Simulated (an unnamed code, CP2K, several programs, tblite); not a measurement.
Energy against volume for GeSe in the rocksalt structure, at fixed shape and fractional coordinates, computed by several methods (PBE and r2SCAN, where shown, with plane waves in the unnamed code); the cell shown is that of r2SCAN. Space group Fm-3m (No. 225), cubic; a = 5.622 Å in the conventional setting, 22.21 Å³ an atom. Around Ge lie 6 Se at 2.81 Å; around Se lie 6 Ge at 2.81 Å. Simulation only: spin-unpolarised, and no claim that this is the phase found in nature. Energies count from each curve's lowest point; fits are third-order Birch-Murnaghan.

```cif
data_structure
_symmetry_space_group_name_H-M 'P 1'
_symmetry_Int_Tables_number 1
_cell_length_a 3.9752
_cell_length_b 3.9752
_cell_length_c 3.9752
_cell_angle_alpha 60.000
_cell_angle_beta 60.000
_cell_angle_gamma 60.000
_cell_volume 44.42
loop_
_atom_site_label
_atom_site_type_symbol
_atom_site_fract_x
_atom_site_fract_y
_atom_site_fract_z
_atom_site_occupancy
Ge1 Ge 0.00000 0.00000 0.00000 1
Se1 Se 0.50000 0.50000 0.50000 1
```

Task: PBE/DZVP (CP2K), on the shape of the cell shown, gives
```
V (Å³/atom)  E (meV/atom)
     19.544        110.53
     20.877         33.59
     22.209          0.46
     23.542          0.00
     24.874         23.96
```
What equilibrium volume and bulk modulus follow?

Result: V₀ = 22.88 Å³ an atom and B₀ = 58 GPa.

GFN1-xTB (tblite), on the shape of the cell shown, as a cluster of 64 atoms at the zone centre:
```csv
V (Å³/atom),E (meV/atom)
19.544,31.60
20.877,0.00
22.209,19.31
23.542,71.62
24.874,136.91
```
The points scatter about a smooth fit, so no fit is quoted.

GFN2-xTB (tblite), on the shape of the cell shown, as a cluster of 64 atoms at the zone centre:
```tsv
V (Å³/atom)	E (meV/atom)
19.544	348.46
20.877	254.52
22.209	172.78
23.542	61.91
24.874	0.00
```
The lowest point is an end point, so the minimum isn't bracketed.

r2SCAN, on the shape of its own relaxed cell:

| V (Å³/atom) | E (meV/atom) |
| --- | --- |
| 20.877 | 16.06 |
| 21.543 | 3.54 |
| 22.209 | 0.00 |
| 22.875 | 3.51 |
| 23.542 | 13.54 |

V₀ = 22.19 Å³ an atom and B₀ = 59 GPa.

light PBE (260 eV, its own mesh), on the shape of the cell shown:
```
V (Å³/atom)  E (meV/atom)
     20.432         33.94
     21.321         25.24
     22.209         20.76
     23.098         27.95
     23.986          0.00
     24.874         25.74
```
The points scatter about a smooth fit, as a low cutoff and a light mesh can make them, so no fit is quoted.

Wall-clock times, where recorded: PBE single point in the unnamed code (6 runs, 2 atoms), 0.4 to 0.54 s each on 2 threads; r2SCAN single point in the unnamed code (5 runs, 2 atoms), 1.5 to 1.7 s each on 2 threads. They ran on Arm Neoverse V1. The hosts were shared, so the times are rough. The unnamed code was a development build.
